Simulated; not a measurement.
The calculation used DFT PBE, scalar-relativistic, plane waves, PAW. The screen uses 420 eV, coarse Γ-centred meshes (up to 0.6 Å⁻¹ on the start cell), Gaussian smearing of 0.15 eV, tolerances of 0.08 eV/Å and 0.8 GPa and 16 steps at most, with the symmetry of each start kept. No spin polarisation. Energies are free energies per atom, good to about 0.1 eV/atom between metallic cells, end volumes are rough, and groups of ends are read at 0.1 Å.

Two unrelaxed guesses for TaH₄:

A.

```cif
data_structure
_symmetry_space_group_name_H-M 'I4_1/amd:1'
_symmetry_Int_Tables_number 141
_cell_length_a 5.9631
_cell_length_b 5.9631
_cell_length_c 6.6261
_cell_angle_alpha 90.000
_cell_angle_beta 90.000
_cell_angle_gamma 90.000
_cell_volume 235.61
loop_
_atom_site_label
_atom_site_type_symbol
_atom_site_symmetry_multiplicity
_atom_site_Wyckoff_symbol
_atom_site_fract_x
_atom_site_fract_y
_atom_site_fract_z
_atom_site_occupancy
Ta1 Ta 4 a 0.00000 0.50000 0.25000 1
H1 H 16 f 0.81244 0.25000 0.62500 1
```

B.

```cif
data_structure
_symmetry_space_group_name_H-M 'P4_2/mnm'
_symmetry_Int_Tables_number 136
_cell_length_a 4.3069
_cell_length_b 4.3069
_cell_length_c 5.7795
_cell_angle_alpha 90.000
_cell_angle_beta 90.000
_cell_angle_gamma 90.000
_cell_volume 107.21
loop_
_atom_site_label
_atom_site_type_symbol
_atom_site_symmetry_multiplicity
_atom_site_Wyckoff_symbol
_atom_site_fract_x
_atom_site_fract_y
_atom_site_fract_z
_atom_site_occupancy
Ta1 Ta 2 a 0.00000 0.00000 0.00000 1
H1 H 8 j 0.10811 0.10811 0.34294 1
```

Problem. Does the order of the two change on relaxation?

Solution. As given, B is lower by 0.25 eV/atom. Relaxed, A is lower by 0.20 eV/atom, so the order turns round. A goes from I4_1/amd at 11.8 Å³/atom to I4_1/amd at 8.7 Å³/atom and gains 1.09 eV/atom. B goes from P4_2/mnm at 10.7 Å³/atom to P4_2/mnm at 6.7 Å³/atom and gains 0.64 eV/atom. The closest pair in A goes from H–H at 1.74 Å to Ta–H at 1.90 Å. The closest pair in B goes from H–H at 1.32 Å to H–H at 1.76 Å. At the end: counting H atoms around Ta (those within 1.25 times the shortest such distance or 1.15 times the sum of covalent radii, 1.27 where that leaves under three), A and B both have Ta 8.

Spin–orbit coupling, which can matter for Ta, is left out. With hydrogen, zero-point motion can shift such differences by 10 meV/atom or more.

Time and hardware: of two of the runs behind this (PBE cell relaxation; inputs of 10 atoms), the shorter needed 6.7 s of wall time and the longer 11 s, on one thread of AMD EPYC 9R45 (Zen 5). Launch command: `dft run input.yaml --threads 1 --pin off --max-ram 2560MiB --backend cpu --events-out ev --progress --plain --runs-dir out`. The hosts were shared with other jobs. The program was a development build.
